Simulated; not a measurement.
An input:

```yaml
crystal:
  lattice:
    - [0.0, 2.2899502399, 2.2899502399]
    - [2.2899502399, 0.0, 2.2899502399]
    - [2.2899502399, 2.2899502399, 0.0]
  atoms:
    - { symbol: Zr, position: [0.0, 0.0, 0.0] }
hamiltonian:
  xc: pbesol
  pseudopotentials:
    kind: paw
    paw:
      Zr: "pseudopotentials/Zr.paw"
basis:
  ecutwfc: 420
  fft_grid_basis: typed
kpoints:
  mp_grid: { grid: [14, 14, 14], shift: [0, 0, 0] }
magnetization:
  spin_polarized: false
scf:
  occupations: { method: fermi_dirac, width: 0.1 }
  lower_state_search: "off"
output:
  stress: true
  write_density: true
  write_potential: true
  elf: true
  volumetric_format: npy
```

and its output:

```
Warning: the record states the generating functional pbe (its physics header spells it `PBE`), which answers neither for hamiltonian.xc's functional nor for the pbesol family's — results may be inconsistent (PPs are generated against a specific XC)
Engine: dft, aarch64-unknown-linux-gnu
Pseudopotentials: kind: paw
Pseudopotential: Zr, paw, valence charge 12, recommended cutoff 420 eV (normal) 
Functional definition: PBEsol
  exchange = pbesol_x
  correlation = pbesol_c
Crystal: 1 atoms, lattice volume = 24.016 Å³
Basis set: ecut = 420 eV, 459 PW (Γ)
Bands: 10, of which v1, the nominal top of the filled ones, is band 6 counted from 1 (5 counted from 0)
Symmetry: 48 space group operations
Space group: Fm-3m (ITA 225), of the structure as read, at distance tolerance 2.9e-5 Å
k-points: 104 of 2744
Non-local potential: Zr, projectors of the file, l = 0: 3, l = 1: 2, l = 2: 2, l = 3: 2
PAW form: soft (Blöchl's): semilocal exchange-correlation on the pseudo side does not see the compensation charge
PAW frozen core: Zr, regenerated for the run's functional, and the local potential with it (the file was generated under x = pbe(κ = 0.804, μ = 0.2195149727645171), c = pbe(β = 0.06672455060314922))
PAW one-centre angular grid: Zr, 590 points (default); XC on 64 Gauss nodes
Initial density: superposition of atomic densities (neutral atoms: chi_scale 0, normalization atom), corrected by the library's trained network
Initial wavefunctions: pseudopotential atomic-orbital guess
Functional: x = pbesol(κ = 0.804, μ = 0.12345679012345678), c = pbesol(β = 0.046)
SCF iter   1: F=—  HF=-4128.591172 eV  |F-HF|=—  |Δ(HF+E_count)|=         —  Δρ=2.50e-3  dr2=6.44e-4  ethr=1.77e-3  ⟨swp⟩=5.0  Hψ=5815  notcnv=0
SCF iter   2: F=—  HF=-4128.590827 eV  |F-HF|=—  |Δ(HF+E_count)|=   3.46e-4  Δρ=1.51e-3  dr2=2.42e-4  ethr=5.37e-6  ⟨swp⟩=2.3  Hψ=2254  notcnv=0
SCF iter   3: F=—  HF=-4128.590877 eV  |F-HF|=—  |Δ(HF+E_count)|=   5.05e-5  Δρ=2.62e-4  dr2=6.48e-6  ethr=2.02e-6  ⟨swp⟩=2.0  Hψ=1163  notcnv=0
SCF iter   4: F=—  HF=-4128.590875 eV  |F-HF|=—  |Δ(HF+E_count)|=   1.63e-6  Δρ=1.06e-4  dr2=1.00e-6  ethr=5.40e-8  ⟨swp⟩=2.2  Hψ=1648  notcnv=0
iter 5 did not close the SCF: its close was put off for the readings that it lacked (scf_convergence_deferred on its scf_iter line)
SCF iter   5: F=-4128.590875 eV  HF=-4128.590875 eV  |F-HF|=5.89e-8  |Δ(HF+E_count)|=   8.94e-8  Δρ=2.22e-5  dr2=9.72e-8  ethr=8.34e-9  ⟨swp⟩=2.0  Hψ=1658  notcnv=0
SCF iter   6: F=-4128.590875 eV  HF=-4128.590875 eV  |F-HF|=2.11e-9  |Δ(HF+E_count)|=   3.52e-8  Δρ=7.88e-6  dr2=5.72e-9  ethr=8.10e-10  ⟨swp⟩=5.0  Hψ=5629  notcnv=0
SCF 1 converged in 6 iterations: F = -4128.590875 eV  dr2 = 5.72e-9
SCF converged after 6 iterations
Free energy (F): -4128.590875 eV
Harris-Foulkes:  -4128.590875 eV  (|F-HF|=2.11e-9)
Internal energy: -4128.537930 eV  (E = F + TS)
E sigma→0 (E₀):  -4128.564403 eV
Entropy (-TS):   -0.052945 eV (-52.945 meV/atom)
Fermi energy:    13.262045 eV
--- Per-component energies (eV) ---
  E_band       = -103.917459
  E_kinetic    = 331.580652
  E_local      = -642.786288  (includes V_loc(G=0)·N_el)
  E_nonlocal   = 82.189542
  E_hartree    = 198.090512
  E_xc         = -159.697060
  E_vxc        = -189.333774  (∫ρ·V_xc dr)
  E_paw        = -2900.183377  (= ΣΔE_a)
  E_vpaw       = -81.748748  (= ΣTr[D̂ρ^β])
  E_aug_tail   = 0.000023  (compensation charges beyond the density's cutoff)
  E_ewald      = -1037.897655
  E_core_change = 0.165720  (= ΣΔE_core)
  E_smearing   = -0.052945  (= −TS)
  E_closure    = 0.000000  (closes the sum)
  Σ components = -4128.590875   (vs F -4128.590875, Δ=0.00e0)
--- Stress (GPa, compression-positive) ---
       -6.312301       0.000000      -0.000000
        0.000000      -6.312301       0.000000
       -0.000000       0.000000      -6.312301
  P = ⅓ Tr σ = -6.3123 GPa (-63.123 kbar)
--- Band table (eV; the first three rows and the last of 104) ---
  k-point 0: bands = ["-35.3885", "-12.9695", "-12.9695", "-12.9695", "7.7638", "14.2359", "14.2359", "14.2359", "16.5487", "16.5487"]
  k-point 1: bands = ["-35.3824", "-13.0156", "-12.9753", "-12.9753", "7.9227", "14.0917", "14.3101", "14.3101", "16.4766", "16.4766"]
  k-point 2: bands = ["-35.3653", "-13.1432", "-12.9913", "-12.9913", "8.3727", "13.7480", "14.4810", "14.4810", "16.3488", "16.3488"]
  k-point 103: bands = ["-35.2229", "-13.5971", "-13.4844", "-13.2948", "11.5280", "12.4603", "13.3671", "15.7433", "18.7718", "21.5814"]
```

The PBEsol equation of state behind this took 0.97 s (wall time) on 2 threads (processor not recorded). The program was a development build.
